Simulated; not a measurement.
Computed with DFT PBE, scalar-relativistic, plane waves, PAW. All cells share a 420 eV cutoff and Γ-centred k meshes spaced about 0.3 Å⁻¹ or finer (0.25 for metals, 2π included). Collinear spin where magnetic atoms keep a moment.

All energies are static (0 K, no zero-point motion).

Compare these two cells of V2SbAs3, each relaxed at this level.

A. (ferromagnetic moments up to 0.8 μB)

```
CELL_PARAMETERS angstrom
3.72969 0.00000 0.00000
0.00000 3.72969 0.00000
0.00000 0.00000 7.52327
ATOMIC_POSITIONS crystal
V 0.50000 0.50000 0.24541
V 0.00000 0.00000 0.75551
Sb 0.50000 0.50000 0.61146
As 0.50000 0.00000 0.00413
As 0.00000 0.50000 0.00413
As 0.00000 0.00000 0.37937
```

B. (opposed, unequal moments up to 0.5 μB)

```
CELL_PARAMETERS angstrom
3.22698 0.00000 0.00000
0.00000 3.22698 0.00000
0.00000 0.00000 10.37499
ATOMIC_POSITIONS crystal
V 0.00000 0.00000 0.93355
V 0.50000 0.50000 0.54962
Sb 0.50000 0.50000 0.12134
As 0.00000 0.00000 0.66233
As 0.00000 0.00000 0.40229
As 0.50000 0.50000 0.83087
```

Question: Which form is favoured at zero pressure, and by what margin per atom?

Answer: B is lower, by 42 meV/atom. A has space group P4mm (No. 99), 17.4 Å³/atom and no gap on its mesh; B has space group P4mm (No. 99), 18.0 Å³/atom and no gap. Their magnetic states differ too, which can make part of the margin. In A, V on its first site has 4 As at 2.60 Å, 1 Sb at 2.75 Å and 4 As at 2.82 Å; around Sb lie 5 V at 2.75–2.85 Å and 4 As at 3.16 Å; around As on a site of symmetry 2mm lie 4 V at 2.60–2.64 Å and 4 As at 2.64 Å; 2 more sites not described. In B, V on its first site has 4 As at 2.52 Å, 1 As at 2.81 Å, 4 Sb at 3.00 Å and 4 V at 3.23 Å; Sb is surrounded by 4 V at 3.00 Å, 1 As at 3.01 Å, 4 Sb at 3.23 Å and 4 As at 3.70 Å; around As on its first site lie 4 V at 2.56 Å, 1 As at 2.70 Å, 1 V at 2.81 Å, 4 As at 2.87 Å and 4 As at 3.23 Å; 3 more sites not described. Both come from trial cells of a structure search.

No dispersion correction is applied, so the spacing and binding between layers, chains or molecules are poorly described (P4mm at 18.0 Å³/atom), and this can change margins and order among such cells. These runs have no spin–orbit coupling, which can matter for Sb. The magnetic state reached may not be the lowest. Cells relaxed within their symmetry can be saddle points. Some types were kept out of the candidates beforehand, so the set may lack a known form.

Run times: of two of the runs behind this (PBE cell relaxation; inputs of 6 atoms), the shorter needed 10 min of wall time and the longer 15 min, on one thread of Intel Xeon at 2.5 GHz (Skylake/Cascade Lake). Launch command: `dft run input.yaml --threads 1 --pin off --max-ram 2560MiB --backend cpu --events-out ev --progress --plain --runs-dir out`. The hosts were shared, and the program was a development build.
